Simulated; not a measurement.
These are results of DFT PBE, scalar-relativistic, plane waves, PAW, and for the lanthanide a 4f-in-core norm-conserving potential, not measurements. The screen uses 770 eV, coarse Γ-centred meshes (up to 0.6 Å⁻¹ on the start cell), Gaussian smearing of 0.2 eV, tolerances of 0.08 eV/Å and 0.8 GPa and 16 steps at most, with the symmetry of each start kept. No spin polarisation. Energies are free energies per atom, good to about 0.1 eV/atom between metallic cells, end volumes are rough, and groups of ends are read at 0.1 Å.

Two trial cells of ErTl2Cl2, not yet relaxed:

A.

Space group I4/mmm (No. 139). a = 4.097 Å, b = 4.097 Å, c = 16.141 Å, α = 90.00°, β = 90.00°, γ = 90.00°
```tsv
atom	site	symmetry	x	y	z
Er	2a	4/mmm	0.0000	0.0000	0.0000
Tl	4d	-4m2	0.0000	0.5000	0.2500
Cl	4e	4mm	0.5000	0.5000	0.1412
```

B.

Space group P4mm (No. 99). a = 5.116 Å, b = 5.116 Å, c = 6.722 Å, α = 90.00°, β = 90.00°, γ = 90.00°
```json
{"atom": "Er", "site": "1b", "symmetry": "4mm", "x": "0.5000", "y": "0.5000", "z": "0.0723"}
{"atom": "Tl", "site": "1a", "symmetry": "4mm", "x": "0.0000", "y": "0.0000", "z": "0.4186"}
{"atom": "Tl", "site": "1b", "symmetry": "4mm", "x": "0.5000", "y": "0.5000", "z": "0.5351"}
{"atom": "Cl", "site": "2c", "symmetry": "2mm.", "x": "0.5000", "y": "0.0000", "z": "0.3182"}
```

Question: Does the order of the two change on relaxation?

Answer: As given, B is lower by 0.44 eV/atom. Relaxed, B is lower by 0.50 eV/atom, so the order holds. A goes from I4/mmm at 27.1 Å³/atom to I4/mmm at 30.2 Å³/atom and gains 0.90 eV/atom. B goes from P4mm at 35.2 Å³/atom to P4mm at 34.0 Å³/atom and gains 0.96 eV/atom. The closest pair in A goes from Tl–Cl at 2.70 Å to Tl–Tl at 2.84 Å. The closest pair in B goes from Tl–Cl at 2.65 Å to Er–Cl at 2.57 Å. At the end: counting Cl atoms around Er and Tl (those within 1.25 times the shortest such distance or 1.15 times the sum of covalent radii, 1.27 where that leaves under three; the shortest distance is added where it exceeds 1.18 times the sum of covalent radii), A has Er 8, Tl 4 from 3.8 Å and B has Er 4, Tl 8 from 4.1 Å.

Weakly bound directions are ill-defined at this level, which has no dispersion term (I4/mmm), and this can change margins and order among such cells. Spin–orbit coupling, which can matter for Tl, is left out.

The lanthanide is trivalent by construction, without f bands, f moments or other valences.

Run times: of two of the runs behind this (PBE cell relaxation; inputs of 5 atoms), the shorter took 73 s of wall time and the longer 2.2 min, on one thread of Arm Neoverse V2. Launch command: `dft run input.yaml --threads 1 --pin off --max-ram 2816MiB --backend cpu --events-out ev --progress --plain --runs-dir out`. The hosts were shared, and the program was a development build.
